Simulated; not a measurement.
# HfRe (P1): convergence with wavefunction cutoff

Aim: find how far wavefunction cutoff must go before the results for HfRe settle, at r2SCAN. This setting moves, with any that are tied to it; all else stays.

Program: an electronic-structure code. These are calculated values, not measurements. Logs are shortened: lines on timing, memory, paths and dates and some standing lists are left out, and cuts for length are marked.

**1. The cell of the first run**

The typed cell holds 2 atoms: a = 2.825 Å, b = 2.825 Å, c = 5.643 Å, α = 90.00°, β = 90.00°, γ = 120.00°.

The cell was built by a generator and needn't be a form met in nature.

The cell isn't the ideal one: atoms moved at random, drawn with an rms of 0.05 Å.

**2. With wavefunction cutoff 200 eV**

input.yaml reads:

```yaml
crystal:
  lattice:
    - [2.8251975, 0.0, 0.0]
    - [-1.41259875, 2.4466928, 0.0]
    - [0.0, 0.0, 5.64304425]
  atoms:
    - { symbol: Hf, position: [0.026884, 0.010611, 0.003096] }
    - { symbol: Re, position: [0.020521, 0.029294, 0.505176] }
hamiltonian:
  xc: r2scan
  pseudopotentials: { kind: paw }
kpoints:
  mp_grid: { grid: [8, 8, 4] }
scf:
  occupations: { method: fermi_dirac, width: 0.1 }
output:
  forces: true
  stress: true
  eigenvalues: true
basis:
  ecutwfc: "200 eV"
```

Potentials or basis: built-in PAW.

Command:

```bash
$ dft run input.yaml --threads 2 --pin off --max-ram 5632MiB --backend cpu --events-out ev --progress --plain --runs-dir out
```

Run time: 4.5 s. Hardware: 2 threads of Intel Xeon Platinum 8259CL at 2.50GHz (Skylake/Cascade Lake), shared host; peak memory 0.43 GiB.

Results:

| Property | Result |
| --- | --- |
| Free energy | -26599.2934 eV |
| Pressure | 1.0 GPa |
| Largest force | 0.083 eV/Å |
| Band gap on the k mesh | none (metal or under the smearing width) |

**3. With wavefunction cutoff 250 eV**

input.yaml, as its differences from that of step 2:

```diff
@@ -20,2 +20,2 @@
 basis:
-  ecutwfc: "200 eV"
+  ecutwfc: "250 eV"
```

Potentials or basis: built-in PAW.

Command:

```bash
$ dft run input.yaml --threads 2 --pin off --max-ram 5632MiB --backend cpu --events-out ev --progress --plain --runs-dir out
```

Run time: 5.3 s. Hardware: 2 threads of Intel Xeon Platinum 8259CL at 2.50GHz (Skylake/Cascade Lake), shared host; peak memory 0.46 GiB.

Results:

```yaml
Free_energy: -26609.9366 eV
Pressure: -7.9 GPa
Largest_force: 0.124 eV/Å
Band_gap_on_the_k_mesh: none (metal or under the smearing width)
```

**4. With wavefunction cutoff 300 eV**

input.yaml, as its differences from that of step 3:

```diff
@@ -20,2 +20,2 @@
 basis:
-  ecutwfc: "250 eV"
+  ecutwfc: "300 eV"
```

Command:

```bash
$ dft run input.yaml --threads 2 --pin off --max-ram 5632MiB --backend cpu --events-out ev --progress --plain --runs-dir out
```

It took 5.7 s on 2 threads of Intel Xeon Platinum 8259CL at 2.50GHz (Skylake/Cascade Lake), shared host; peak memory 0.48 GiB.

What came out:

```
Free energy            : -26611.8834 eV
Pressure               : -8.4 GPa
Largest force          : 0.120 eV/Å
Band gap on the k mesh : none (metal or under the smearing width)
```

**5. With wavefunction cutoff 350 eV**

input.yaml, as its differences from that of step 4:

```diff
@@ -20,2 +20,2 @@
 basis:
-  ecutwfc: "300 eV"
+  ecutwfc: "350 eV"
```

Command:

```bash
$ dft run input.yaml --threads 2 --pin off --max-ram 5632MiB --backend cpu --events-out ev --progress --plain --runs-dir out
```

Wall time 7.1 s (2 threads of Intel Xeon Platinum 8259CL at 2.50GHz (Skylake/Cascade Lake), shared host); peak memory 0.51 GiB.

What came out:

```yaml
Free_energy: -26612.1276 eV
Pressure: -8.3 GPa
Largest_force: 0.120 eV/Å
Band_gap_on_the_k_mesh: none (metal or under the smearing width)
```

**6. With wavefunction cutoff 400 eV**

input.yaml, as its differences from that of step 5:

```diff
@@ -20,2 +20,2 @@
 basis:
-  ecutwfc: "350 eV"
+  ecutwfc: "400 eV"
```

Potentials or basis: built-in PAW.

Command:

```bash
$ dft run input.yaml --threads 2 --pin off --max-ram 5632MiB --backend cpu --events-out ev --progress --plain --runs-dir out
```

Run time: 8.1 s. Hardware: 2 threads of Intel Xeon Platinum 8259CL at 2.50GHz (Skylake/Cascade Lake), shared host; peak memory 0.54 GiB.

It converged, with:

```
Free energy            : -26612.1474 eV
Pressure               : -8.4 GPa
Largest force          : 0.119 eV/Å
Band gap on the k mesh : none (metal or under the smearing width)
```

**7. With wavefunction cutoff 450 eV**

input.yaml, as its differences from that of step 6:

```diff
@@ -20,2 +20,2 @@
 basis:
-  ecutwfc: "400 eV"
+  ecutwfc: "450 eV"
```

Command:

```bash
$ dft run input.yaml --threads 2 --pin off --max-ram 5632MiB --backend cpu --events-out ev --progress --plain --runs-dir out
```

It took 9.9 s on 2 threads of Intel Xeon Platinum 8259CL at 2.50GHz (Skylake/Cascade Lake), shared host; peak memory 0.56 GiB.

It converged, with:

```
Free energy            : -26612.1505 eV
Pressure               : -8.4 GPa
Largest force          : 0.119 eV/Å
Band gap on the k mesh : none (metal or under the smearing width)
```

**8. With wavefunction cutoff 500 eV**

input.yaml, as its differences from that of step 7:

```diff
@@ -20,2 +20,2 @@
 basis:
-  ecutwfc: "450 eV"
+  ecutwfc: "500 eV"
```

Command:

```bash
$ dft run input.yaml --threads 2 --pin off --max-ram 5632MiB --backend cpu --events-out ev --progress --plain --runs-dir out
```

It took 12 s on 2 threads of Intel Xeon Platinum 8259CL at 2.50GHz (Skylake/Cascade Lake), shared host; peak memory 0.62 GiB.

The run converged. Its results:

```yaml
Free_energy: -26612.1520 eV
Pressure: -8.4 GPa
Largest_force: 0.119 eV/Å
Band_gap_on_the_k_mesh: none (metal or under the smearing width)
```

**9. With wavefunction cutoff 600 eV**

input.yaml, as its differences from that of step 8:

```diff
@@ -20,2 +20,2 @@
 basis:
-  ecutwfc: "500 eV"
+  ecutwfc: "600 eV"
```

Potentials or basis: built-in PAW.

Command:

```bash
$ dft run input.yaml --threads 2 --pin off --max-ram 5632MiB --backend cpu --events-out ev --progress --plain --runs-dir out
```

Wall time 13 s (2 threads of Intel Xeon Platinum 8259CL at 2.50GHz (Skylake/Cascade Lake), shared host); peak memory 0.67 GiB.

The run converged. Its results:

| Item | Value |
| --- | --- |
| Free energy | -26612.1536 eV |
| Pressure | -8.4 GPa |
| Largest force | 0.119 eV/Å |
| Band gap on the k mesh | none (metal or under the smearing width) |

**10. With wavefunction cutoff 800 eV**

input.yaml, as its differences from that of step 9:

```diff
@@ -20,2 +20,2 @@
 basis:
-  ecutwfc: "600 eV"
+  ecutwfc: "800 eV"
```

Potentials or basis: built-in PAW.

Command:

```bash
$ dft run input.yaml --threads 2 --pin off --max-ram 5632MiB --backend cpu --events-out ev --progress --plain --runs-dir out
```

What it wrote:

```text
Warning: RAYON_NUM_THREADS=2 ignored (pool sized by the plan → 2); use --threads N
Engine: dft, x86_64-unknown-linux-gnu
Pseudopotentials: kind: paw
Pseudopotential: Hf, paw, valence charge 26, recommended cutoff 500 eV (meta_gga), Hf.paw
Pseudopotential: Re, paw, valence charge 15, recommended cutoff 500 eV (meta_gga), Re.paw
Functional definition: r2SCAN
  parameter k0 = 0.174
  parameter k1 = 0.065
  parameter a1 = 4.9479
  exchange = r2scan_x(k0 = k0, k1 = k1, a1 = a1)
  correlation = r2scan_c
Crystal: 2 atoms, lattice volume = 39.007 Å³
Basis set: ecut = 800 eV, 2079 PW (Γ), exchange–correlation on 108×108×216 points (64 copies of the dense FFT grid, shifted against one another)
Bands: 25, of which v1, the nominal top of the filled ones, is band 21 counted from 1 (20 counted from 0)
Symmetry: 1 space group operations
Space group: P1 (ITA 1), of the structure as read, at distance tolerance 3.4e-5 Å
k-points: 132 of 256 (time reversal used)
Non-local potential: Hf, projectors of the file, l = 0: 3, l = 1: 2, l = 2: 2, l = 3: 3
Non-local potential: Re, projectors of the file, l = 0: 3, l = 1: 2, l = 2: 2, l = 3: 1
PAW form: soft (Blöchl's): semilocal exchange-correlation on the pseudo side does not see the compensation charge
PAW frozen core: Hf, regenerated for the run's functional (the file was generated under x = pbe(κ = 0.804, μ = 0.2195149727645171), c = pbe(β = 0.06672455060314922))
PAW frozen core: Re, regenerated for the run's functional (the file was generated under x = pbe(κ = 0.804, μ = 0.2195149727645171), c = pbe(β = 0.06672455060314922))
PAW one-centre angular grid: Hf, 974 points (default); XC on 160 Gauss nodes
PAW one-centre angular grid: Re, 590 points (default); XC on 160 Gauss nodes
Initial density: superposition of atomic densities (neutral atoms: chi_scale 0, normalization atom), corrected by the library's trained network
Initial wavefunctions: pseudopotential atomic-orbital guess
Functional: x = r2scan, c = r2scan; τ floored in thin density (d = 2e-4 eV/Å³)
SCF iter   1: F=—  HF=-26612.117798 eV  |F-HF|=—  |Δ(HF+E_count)|=         —  Δρ=1.01e-2  dr2=6.21e-2  dr2_τ=7.29e-2  ethr=1.77e-3  ⟨swp⟩=5.2  Hψ=12176  notcnv=0
preconditioner: auto → Kerker (q_TF=auto, 2.751 Å⁻¹)  [metal: Δε(μ)=0.044 eV  Ē_g=14.828 eV  σ=0.100 eV  W_gap=0.11  n_scr=10 (ndim 8)  ℏωp=33.1 eV  f_vac=0.000  D(μ)=1.71/eV (n_scr^D=22)]
SCF iter   2: F=—  HF=-26612.153912 eV  |F-HF|=—  |Δ(HF+E_count)|=   3.61e-2  Δρ=4.90e-3  dr2=1.16e-2  dr2_τ=1.46e-3  ethr=1.52e-4  ⟨swp⟩=2.0  Hψ=7517  notcnv=0
SCF iter   3: F=—  HF=-26612.154413 eV  |F-HF|=—  |Δ(HF+E_count)|=   5.01e-4  Δρ=3.27e-3  dr2=1.89e-3  dr2_τ=3.87e-4  ethr=2.83e-5  ⟨swp⟩=2.0  Hψ=4294  notcnv=0
SCF iter   4: F=—  HF=-26612.155086 eV  |F-HF|=—  |Δ(HF+E_count)|=   6.73e-4  Δρ=1.59e-3  dr2=6.23e-4  dr2_τ=7.49e-5  ethr=4.62e-6  ⟨swp⟩=2.0  Hψ=4855  notcnv=0
SCF iter   5: F=—  HF=-26612.155414 eV  |F-HF|=—  |Δ(HF+E_count)|=   3.28e-4  Δρ=2.80e-4  dr2=2.99e-5  dr2_τ=3.76e-6  ethr=1.52e-6  ⟨swp⟩=2.0  Hψ=5880  notcnv=0
SCF iter   6: F=—  HF=-26612.155433 eV  |F-HF|=—  |Δ(HF+E_count)|=   1.92e-5  Δρ=8.16e-5  dr2=9.33e-6  dr2_τ=7.22e-7  ethr=7.30e-8  ⟨swp⟩=2.0  Hψ=5895  notcnv=0
SCF iter   7: F=—  HF=-26612.155433 eV  |F-HF|=—  |Δ(HF+E_count)|=   2.11e-7  Δρ=2.23e-5  dr2=1.75e-7  dr2_τ=4.93e-8  ethr=2.28e-8  ⟨swp⟩=2.0  Hψ=4778  notcnv=0
SCF iter   8: F=-26612.155433 eV  HF=-26612.155433 eV  |F-HF|=3.61e-8  |Δ(HF+E_count)|=   6.96e-9  Δρ=9.70e-6  dr2=6.53e-8  dr2_τ=2.73e-9  ethr=2.44e-10  ⟨swp⟩=5.7  Hψ=14286  notcnv=0
SCF 1 converged in 8 iterations: F = -26612.155433 eV  dr2 = 6.53e-8
SCF converged after 8 iterations
Free energy (F): -26612.155433 eV
Harris-Foulkes:  -26612.155433 eV  (|F-HF|=3.61e-8)
Internal energy: -26612.101018 eV  (E = F + TS)
E sigma→0 (E₀):  -26612.128226 eV
Entropy (-TS):   -0.054415 eV (-27.207 meV/atom)
Fermi energy:    20.274330 eV
--- Per-component energies (eV) ---
  E_band       = -110.158758
  E_kinetic    = 964.786781
  E_local      = -6558.745296  (includes V_loc(G=0)·N_el)
  E_nonlocal   = -1196.412095
  E_hartree    = 3002.314399
  E_xc         = -668.605006
  E_vxc        = -632.162807  (∫ρ·V_xc dr)
  E_paw        = -15643.053553  (= ΣΔE_a)
  E_vpaw       = 1275.256905  (= ΣTr[D̂ρ^β])
  E_aug_tail   = -0.000005  (compensation charges beyond the density's cutoff)
  E_vtau       = 32.489406  (kinetic-family band-sum trace: ∫τ·v_τ [+ j·A + Jᵃ·Aᵃ] dr)
  E_ewald      = -6512.236894
  E_core_change = -0.149349  (= ΣΔE_core)
  E_smearing   = -0.054415  (= −TS)
  E_closure    = 0.000000  (closes the sum)
  Σ components = -26612.155433   (vs F -26612.155433, Δ=0.00e0)
--- Forces (eV/Å), atoms counted from 1 ---
  atom   1  Hf     0.06306525    -0.06497564     0.07762547
  atom   2  Re    -0.06306622     0.06497658    -0.07770812
  max |Σ_I F_I| component: 8.27e-5 eV/Å
--- Stress (GPa, compression-positive) ---
       -2.681434      -0.034384       0.036484
       -0.034384      -2.679446      -0.037588
        0.036484      -0.037588     -19.878604
  P = ⅓ Tr σ = -8.4132 GPa (-84.132 kbar)
--- Band table (eV; the first three rows and the last of 132) ---
  k-point 0: bands = ["-61.8358", "-43.4041", "-23.0894", "-22.6676", "-22.6670", "-11.5399", "-10.6015", "-10.6012", "8.1500", "8.2408", "8.2580", "8.2581", "8.3262", "8.3263", "8.3940", "11.6226", "14.8498", "16.5713", "18.9923", "19.0257", "19.0260", "21.7021", "21.7045", "22.0759", "22.0762"]
  k-point 1: bands = ["-61.8358", "-43.4042", "-23.0851", "-22.6676", "-22.6669", "-11.5580", "-10.6017", "-10.6014", "8.1500", "8.2377", "8.2580", "8.2580", "8.3257", "8.3258", "8.3940", "12.0061", "14.4065", "16.7925", "18.8720", "19.0362", "19.0364", "21.8127", "21.8147", "22.0586", "22.0587"]
  k-point 2: bands = ["-61.8358", "-43.4043", "-23.0808", "-22.6676", "-22.6669", "-11.5762", "-10.6018", "-10.6015", "8.1500", "8.2349", "8.2580", "8.2580", "8.3253", "8.3254", "8.3940", "12.6237", "13.7204", "17.2145", "18.5104", "19.0469", "19.0470", "21.9200", "21.9223", "22.0557", "22.0561"]
  k-point 131: bands = ["-61.7753", "-43.2164", "-23.4150", "-22.9753", "-22.8470", "-12.3906", "-11.2857", "-11.0124", "8.2181", "8.2238", "8.2288", "8.3154", "8.3184", "8.3219", "8.3292", "15.1980", "16.5435", "16.6949", "17.7090", "19.2453", "20.9248", "21.5523", "23.9718", "24.2317", "24.5683"]
```

It took 22 s on 2 threads of Intel Xeon Platinum 8259CL at 2.50GHz (Skylake/Cascade Lake), shared host; peak memory 0.68 GiB.

What came out:

| Item | Value |
| --- | --- |
| Free energy | -26612.1554 eV |
| Pressure | -8.4 GPa |
| Largest force | 0.119 eV/Å |
| Band gap on the k mesh | none (metal or under the smearing width) |

**11. Result**

| wavefunction cutoff | energy less the tightest run, at zero smearing (meV/atom) | pressure (GPa) | largest force (eV/Å) | SCF cycles | CPU time (s) | peak memory (GiB) |
| --- | --- | --- | --- | --- | --- | --- |
| 200 eV | 6430.58 | 0.96 | 0.083 | 9 | 8.5 | 0.43 |
| 250 eV | 1109.47 | -7.86 | 0.124 | 8 | 10 | 0.46 |
| 300 eV | 136.09 | -8.37 | 0.120 | 8 | 11 | 0.48 |
| 350 eV | 13.91 | -8.33 | 0.120 | 8 | 14 | 0.51 |
| 400 eV | 4.03 | -8.40 | 0.119 | 8 | 16 | 0.54 |
| 450 eV | 2.46 | -8.41 | 0.119 | 8 | 19 | 0.56 |
| 500 eV | 1.70 | -8.41 | 0.119 | 8 | 24 | 0.62 |
| 600 eV | 0.94 | -8.41 | 0.119 | 8 | 26 | 0.67 |
| 800 eV | 0.00 | -8.41 | 0.119 | 8 | 44 | 0.68 |

Against the tightest run, the energy stays within 1 meV/atom from 600 eV on; the pressure stays within 0.1 GPa from 300 eV on; the largest force stays within 0.005 eV/Å from 250 eV on. The tightest run that finished is the yardstick and may itself not be fully converged.

Caveats: the PAW data sets come from PBE, with cores solved anew for the run's functional, which leaves a small shift of forces and pressure.
